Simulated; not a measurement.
The calculation used an electronic-structure code, DFT PBE, scalar-relativistic, plane waves, PAW. Settings: cutoff 420 eV, Γ-centred meshes spaced at most about 0.3 Å⁻¹, and about 0.25 Å⁻¹ or finer for metals (2π included), Gaussian smearing. No spin polarisation.

All energies are static (0 K, no zero-point motion).

Two relaxed structures of AlIn₃Sb₂:

A.

```xyz
6
Lattice="6.1934 0.0000 0.0000 -3.0967 5.3636 0.0000 0.0000 0.0000 5.4011" Properties=species:S:1:pos:R:3 pbc="T T T"
Al    0.0000    0.0000    2.7006
In    1.5483    2.6818    0.0000
In    3.0967    0.0000    0.0000
In   -1.5483    2.6818    0.0000
Sb    3.0967    1.7879    2.7006
Sb    0.0000    3.5758    2.7006
```

B.

```xyz
6
Lattice="5.3577 0.0000 0.0000 -2.6789 4.6399 0.0000 0.0000 0.0000 6.4585" Properties=species:S:1:pos:R:3 pbc="T T T"
Al    0.0000    0.0000    0.0000
In    0.0000    0.0000    3.2292
In    0.0000    3.0933    0.0000
In    0.0000    3.0933    3.2292
Sb    2.6789    1.5466    1.5075
Sb    2.6789    1.5466    4.9510
```

Problem. Which form is favoured at zero pressure, and by what margin per atom?

Solution. B is lower, by 191 meV/atom. A has space group P6/mmm (No. 191), 29.9 Å³/atom and no gap on its mesh; B has space group P-6m2 (No. 187), 26.8 Å³/atom and no gap. Counting Sb atoms around Al and In (those within 1.25 times the shortest such distance or 1.15 times the sum of covalent radii; the shortest distance is added where it is long for a bond; a slash parts the counts of unlike sites), A has Al 6 from 3.6 Å, In 4 and B has Al 6 from 3.4 Å, In 6 from 3.4 Å/6 from 3.5 Å. B holds Sb–Sb pairs (shortest 3.02 Å); in A the shortest Sb–Sb distance is 3.58 Å. The denser one is the lower, and pressure would at first widen the difference. Even the lower one lies +0.17 eV/atom against the reference forms of the elements (uncorrected), so neither is stable at this level. In A, around Al lie 6 Sb at 3.58 Å and 12 In at 4.11 Å; In has 4 In at 3.10 Å, 4 Sb at 3.24 Å and 4 Al at 4.11 Å; Sb has 6 In at 3.24 Å, 3 Al at 3.58 Å and 3 Sb at 3.58 Å. In B, Al is surrounded by 5 In at 3.09–3.23 Å and 6 Sb at 3.44 Å; In on its first site is surrounded by 3 In at 3.09 Å, 2 Al at 3.23 Å and 6 Sb at 3.54 Å; Sb is surrounded by 1 Sb at 3.02 Å, 9 In at 3.44–3.54 Å, 3 Al at 3.44 Å and 1 Sb at 3.44 Å; 2 more sites not described. Both come from invented guesses.

Spin–orbit coupling, which can matter for Sb, is left out. Cells relaxed within their symmetry can be saddle points.
